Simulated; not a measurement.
Input

```yaml
crystal:
  lattice:
    - [5.0761335087, 0.0, 0.0]
    - [-2.5380667543, 4.3960605715, 0.0]
    - [0.0, 0.0, 3.0536465051]
  atoms:
    - { symbol: Cd, position: [0.0, 0.0, 0.0] }
    - { symbol: Cd, position: [0.3333333333, 0.6666666667, 0.5] }
    - { symbol: Cd, position: [0.6666666667, 0.3333333333, 0.5] }
hamiltonian:
  xc: pbe
  pseudopotentials:
    kind: paw
    paw:
      Cd: "pseudopotentials/Cd.paw"
basis:
  ecutwfc: 420
  fft_grid_basis: typed
kpoints:
  mp_grid: { grid: [9, 9, 13], shift: [0, 0, 0] }
magnetization:
  spin_polarized: false
scf:
  occupations: { method: fermi_dirac, width: 0.1 }
output:
  stress: true
```

Terminal output

```
Engine: dft, x86_64-unknown-linux-gnu
Pseudopotentials: kind: paw
Pseudopotential: Cd, paw, valence charge 20, recommended cutoff 420 eV (normal) 
Functional definition: PBE
  parameter kappa = 0.804
  parameter beta = 0.06672455060314922
  exchange = pbe_x(kappa = kappa, mu = beta*pi^2/3)
  correlation = pbe_c(beta = beta)
Crystal: 3 atoms, lattice volume = 68.142 Å³
Basis set: ecut = 420 eV, 1301 PW (Γ)
Bands: 35, of which v1, the nominal top of the filled ones, is band 30 counted from 1 (29 counted from 0)
Symmetry: 24 space group operations
Space group: P6/mmm (ITA 191), of the structure as read, at distance tolerance 4.1e-5 Å
k-points: 84 of 1053
Non-local potential: Cd, projectors of the file, l = 0: 3, l = 1: 2, l = 2: 2, l = 3: 1
PAW form: soft (Blöchl's): semilocal exchange-correlation on the pseudo side does not see the compensation charge
PAW one-centre angular grid: Cd, 590 points (default); XC on 64 Gauss nodes
Initial density: superposition of atomic densities (neutral atoms: chi_scale 0, normalization atom), corrected by the library's trained network
Initial wavefunctions: pseudopotential atomic-orbital guess
Functional: x = pbe(κ = 0.804, μ = 0.2195149727645171), c = pbe(β = 0.06672455060314922)
SCF iter   1: F=—  HF=-24763.176133 eV  |F-HF|=—  |Δ(HF+E_count)|=         —  Δρ=1.03e-3  dr2=7.50e-4  ethr=1.77e-3  ⟨swp⟩=5.7  Hψ=10221  notcnv=0
SCF iter   2: F=—  HF=-24763.176866 eV  |F-HF|=—  |Δ(HF+E_count)|=   7.33e-4  Δρ=6.75e-4  dr2=3.47e-4  ethr=1.25e-6  ⟨swp⟩=2.1  Hψ=5020  notcnv=0
SCF iter   3: F=—  HF=-24763.176934 eV  |F-HF|=—  |Δ(HF+E_count)|=   6.81e-5  Δρ=1.67e-4  dr2=2.55e-5  ethr=5.78e-7  ⟨swp⟩=2.8  Hψ=4291  notcnv=0
SCF iter   4: F=—  HF=-24763.176939 eV  |F-HF|=—  |Δ(HF+E_count)|=   4.97e-6  Δρ=4.67e-5  dr2=2.16e-6  ethr=4.25e-8  ⟨swp⟩=2.1  Hψ=4245  notcnv=0
SCF iter   5: F=—  HF=-24763.176940 eV  |F-HF|=—  |Δ(HF+E_count)|=   4.91e-8  Δρ=1.49e-5  dr2=1.85e-7  ethr=3.61e-9  ⟨swp⟩=2.0  Hψ=4158  notcnv=0
SCF iter   6: F=-24763.176939 eV  HF=-24763.176939 eV  |F-HF|=1.58e-8  |Δ(HF+E_count)|=   3.00e-8  Δρ=5.59e-6  dr2=2.59e-8  ethr=1.67e-10  ⟨swp⟩=3.9  Hψ=8891  notcnv=0
SCF 1 converged in 6 iterations: F = -24763.176939 eV  dr2 = 2.59e-8
SCF converged after 6 iterations
Free energy (F): -24763.176939 eV
Harris-Foulkes:  -24763.176939 eV  (|F-HF|=1.58e-8)
Internal energy: -24763.140961 eV  (E = F + TS)
E sigma→0 (E₀):  -24763.158950 eV
Entropy (-TS):   -0.035978 eV (-11.993 meV/atom)
Fermi energy:    13.777829 eV
--- Per-component energies (eV) ---
  E_band       = -1231.371670
  E_kinetic    = 1514.769946
  E_local      = -9037.004997  (includes V_loc(G=0)·N_el)
  E_nonlocal   = 96.270518
  E_hartree    = 4238.315589
  E_xc         = -531.219446
  E_vxc        = -666.263871  (∫ρ·V_xc dr)
  E_paw        = -12246.580559  (= ΣΔE_a)
  E_vpaw       = -1615.766829  (= ΣTr[D̂ρ^β])
  E_aug_tail   = 0.000042  (compensation charges beyond the density's cutoff)
  E_ewald      = -8797.692055
  E_smearing   = -0.035978  (= −TS)
  E_closure    = 0.000000  (closes the sum)
  Σ components = -24763.176939   (vs F -24763.176939, Δ=0.00e0)
--- Stress (GPa, compression-positive) ---
        1.662286      -0.000000       0.000000
       -0.000000       1.662286       0.000000
        0.000000       0.000000       1.693143
  P = ⅓ Tr σ = 1.6726 GPa (16.726 kbar)
```

Timing: the PBE equation of state behind this (3 atoms in its input) took 10 s of wall time on one thread (processor not recorded). The program was a development build.
